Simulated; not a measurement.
# ThSb (zincblende): equation of state and elastic constants

An exercise on one series of results from a longer session: the logs are not shown, and one member is left open.

Computed with an electronic-structure code (DFT PBEsol, scalar-relativistic, plane waves, PAW, unless a step's input says otherwise).

## The system as given

It takes space group F-43m (No. 216, cubic). Conventional cell: a = 6.995 Å, b = 6.995 Å, c = 6.995 Å, α = 90.00°, β = 90.00°, γ = 90.00°. Around Th (site symmetry -43m) lie 4 Sb at 3.03 Å. Sb (site symmetry -43m) is surrounded by 4 Th at 3.03 Å.

As a file:

```
CELL_PARAMETERS angstrom
0.00000 3.49731 3.49731
3.49731 0.00000 3.49731
3.49731 3.49731 0.00000
ATOMIC_POSITIONS crystal
Th 0.00000 0.00000 0.00000
Sb 0.25000 0.25000 0.25000
```

An earlier run at PBEsol left this cell at 42.776 Å³/atom and 0.00 GPa (8×8×8 mesh).

Volume factors to run: 0.980, 1.020, 0.960, 1.040.

Set-up of the first run:

input.yaml

```yaml
crystal:
  lattice:
    - [0.0, 3.4738341452, 3.4738341452]
    - [3.4738341452, 0.0, 3.4738341452]
    - [3.4738341452, 3.4738341452, 0.0]
  atoms:
    - { symbol: Th, position: [0.0, 0.0, 0.0] }
    - { symbol: Sb, position: [0.25, 0.25, 0.25] }
basis:
  ecutwfc: 420
  ecutrho_ratio: 4
kpoints:
  mp_grid: { grid: [8, 8, 8] }
hamiltonian:
  xc: pbesol
scf:
  occupations: { method: gaussian, width: 0.05 }
output:
  forces: true
  stress: true
  eigenvalues: true
```

Steps of the session up to this table: Scaling the volume by 0.980; At 1.020 of the relaxed volume; At 0.960 of the relaxed volume; Volume × 1.040.

One table of the session follows, with a row left open; its other results are not shown here.

It belongs to the step «Energy and pressure against volume». 

| volume (Å³/atom) | energy (meV/atom) | pressure (GPa) |
| --- | --- | --- |
| 41.065 | 11.63 | 2.26 |
| 41.921 | ? | ? |
| 42.776 | 0.00 | 0.00 |
| 43.632 | 2.65 | -0.97 |
| 44.487 | 10.20 | -1.84 |

**Question.** Estimate the row for volume (Å³/atom) = 41.921.

Worked estimate for «energy (meV/atom)». A straight line through the neighbours (41.065, 11.63) and (42.776, 0.00) gives 11.63 + (0.00 − 11.63) × (41.921 − 41.065) / (42.776 − 41.065) = 5.81; a parabola fitted to 3 rows on both sides gives 2.99.

The run gave: energy (meV/atom): 2.80; pressure (GPa): 1.07. In «energy (meV/atom)» the line misses by +3.01 and the parabola by +0.19.

Wall-clock times with 2 atoms in the input, where recorded: PBEsol single point (5 runs), 2.6 to 14 s each on 4 threads of Arm Neoverse N1; PBEsol elastic-constant run, 41 s on 4 threads (processor not recorded). The times give a sense of scale, and aren't a controlled comparison. Some hosts were shared with other jobs. The program was a development build.
